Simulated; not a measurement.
## Sr3Ti2O7 at a changed volume — field gradients at the nuclei

The cell is a COD entry, relaxed with PBE at fixed cell and then changed (volume scaled by 0.98, ions relaxed).

```cif
data_Sr3Ti2O7
_symmetry_space_group_name_H-M 'I4/mmm'
_symmetry_Int_Tables_number 139
_cell_length_a 3.8728
_cell_length_b 3.8728
_cell_length_c 20.2631
_cell_angle_alpha 90.000
_cell_angle_beta 90.000
_cell_angle_gamma 90.000
loop_
_atom_site_label
_atom_site_type_symbol
_atom_site_symmetry_multiplicity
_atom_site_Wyckoff_symbol
_atom_site_fract_x
_atom_site_fract_y
_atom_site_fract_z
Sr1 Sr 2 b 0.0000 0.0000 0.5000
Sr2 Sr 4 e 0.0000 0.0000 0.3151
Ti Ti 4 e 0.0000 0.0000 0.0980
O6 O 2 a 0.0000 0.0000 0.0000
O7 O 4 e 0.0000 0.0000 0.1947
O9 O 8 g 0.0000 0.5000 0.0964
```

One atom of each set is listed; the run and its k-mesh use a cell of 12 atoms with edges of 10.50, 10.50, 10.50 Å.

Level of theory: DFT, PBE, plane waves and PAW, scalar-relativistic, 420 eV cutoff, Γ-centred 11×11×11 k-points, Fermi–Dirac smearing 0.02 eV.

Conventions: |V_zz| ≥ |V_yy| ≥ |V_xx|, η = (V_xx − V_yy)/V_zz, C_Q = eQV_zz/h.

⁸⁷Sr: I = 9/2, Q = 305.0 mb; ⁴⁷Ti: I = 5/2, Q = 302.0 mb; O-17: I = 5/2, Q = -25.58 mb. Quadrupole moments are those of Pyykkö's year-2017 table.

Question: Give the quadrupolar parameters of the distinct sites.

Answer: 

```
site  atoms                                           first shell  V_zz (10²¹ V/m²)     η  C_Q (MHz)
 Sr1      1                                   12 O at 2.74–2.75 Å              1.38  0.00       10.2
 Sr2      2                                    9 O at 2.44–2.75 Å             -5.05  0.00      -37.3
  Ti      2                                    6 O at 1.94–1.99 Å              0.35  0.00       2.54
  O6      1       2 Ti at 1.99 Å, angle 180°; also 4 Sr at 2.74 Å              1.47  0.00     -0.911
  O7      2   1 Ti at 1.96 Å, 1 Sr at 2.44 Å; also 4 Sr at 2.75 Å             -0.73  0.00      0.452
  O9      4  2 Ti at 1.94 Å, angle 178°; also 4 Sr at 2.64–2.75 Å              1.02  0.50     -0.632
```

An axis of threefold or higher order runs through Sr1, Sr2, Ti, O6 and O7, so V_zz lies along it and η is zero. At O9 V_zz points along the line of its two bonds (within 1°).

Without spin–orbit coupling (the program notes it for Sr) the gradients can shift by some per cent, and by up to a factor of two, as the program warns. At this changed cell the PBE pressure is 6 GPa.

Time and hardware: the run behind this (12 atoms in its input) took 67 s of wall time on 4 threads of Arm Neoverse V1, with a peak memory of 1.3 GiB. The command was `dft run input.yaml --threads 4 --pin off --max-ram 8192MiB --backend cpu --events-out ev --progress --plain --runs-dir out`. The host was shared, and the program was a development build.
